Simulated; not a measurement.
The calculation used DFT PBE, scalar-relativistic, plane waves, PAW. Several structures of CaZr₂N₂ were relaxed, and the powder pattern of one of them was computed from 10° to 70° in 2θ (λ = 1.5406 Å; lines under 1 % are left out).

Cu Kα1 powder pattern (kinematic, no thermal factors).
| 2θ (°) | relative intensity |
| --- | --- |
| 10.47 | 78 |
| 21.03 | 2 |
| 31.25 | 5 |
| 31.71 | 22 |
| 31.78 | 32 |
| 33.05 | 31 |
| 35.18 | 100 |
| 37.98 | 26 |
| 41.34 | 40 |
| 42.82 | 4 |
| 45.17 | 8 |
| 49.40 | 2 |
| 53.96 | 17 |
| 55.62 | 33 |
| 56.77 | 6 |
| 58.83 | 21 |
| 65.46 | 3 |
| 65.50 | 24 |
| 66.25 | 4 |
| 66.40 | 4 |
| 67.54 | 15 |
| 69.34 | 4 |
| 69.45 | 10 |

Task: Which structure gives it?
A.

Space group Immm (No. 71). a = 3.460 Å, b = 4.538 Å, c = 10.484 Å, α = 90.00°, β = 90.00°, γ = 90.00°
```json
{"atom": "Ca", "site": "2a", "symmetry": "mmm", "x": "0.0000", "y": "0.0000", "z": "0.0000"}
{"atom": "Zr", "site": "4i", "symmetry": "mm2", "x": "0.0000", "y": "0.0000", "z": "0.6891"}
{"atom": "N", "site": "4j", "symmetry": "mm2", "x": "0.5000", "y": "0.0000", "z": "0.8188"}
```

B.

Space group I4/mmm (No. 139). a = 3.258 Å, b = 3.258 Å, c = 14.891 Å, α = 90.00°, β = 90.00°, γ = 90.00°
```json
{"atom": "Ca", "site": "2a", "symmetry": "4/mmm", "x": "0.0000", "y": "0.0000", "z": "0.0000"}
{"atom": "Zr", "site": "4e", "symmetry": "4mm", "x": "0.5000", "y": "0.5000", "z": "0.1771"}
{"atom": "N", "site": "4e", "symmetry": "4mm", "x": "0.5000", "y": "0.5000", "z": "0.3275"}
```

C.

Space group P-3m1 (No. 164). a = 3.346 Å, b = 3.346 Å, c = 8.232 Å, α = 90.00°, β = 90.00°, γ = 120.00°
```csv
atom,site,symmetry,x,y,z
Ca,1a,-3m.,0.0000,0.0000,0.0000
Zr,2d,3m.,0.3333,0.6667,0.6740
N,2d,3m.,0.6667,0.3333,0.8000
```

D.

Space group P6_3mc (No. 186). a = 3.302 Å, b = 3.302 Å, c = 16.880 Å, α = 90.00°, β = 90.00°, γ = 120.00°
```json
{"atom": "Ca", "site": "2a", "symmetry": "3m.", "x": "0.0000", "y": "0.0000", "z": "0.4965"}
{"atom": "Zr", "site": "2b", "symmetry": "3m.", "x": "0.3333", "y": "0.6667", "z": "0.1845"}
{"atom": "Zr", "site": "2b", "symmetry": "3m.", "x": "0.3333", "y": "0.6667", "z": "0.8349"}
{"atom": "N", "site": "2b", "symmetry": "3m.", "x": "0.3333", "y": "0.6667", "z": "0.4103"}
{"atom": "N", "site": "2a", "symmetry": "3m.", "x": "0.0000", "y": "0.0000", "z": "0.2581"}
```

Result: D. Its strongest line, at 2θ = 35.18°, has d = λ/(2 sin θ) = 2.549 Å and is the (1 0 3) reflection of the conventional P6_3mc cell with a = 3.302 Å, c = 16.880 Å. The others have their strongest lines at 36.5° (A); 32.9° (B); 37.9° (C).

The cells needn't be stable.
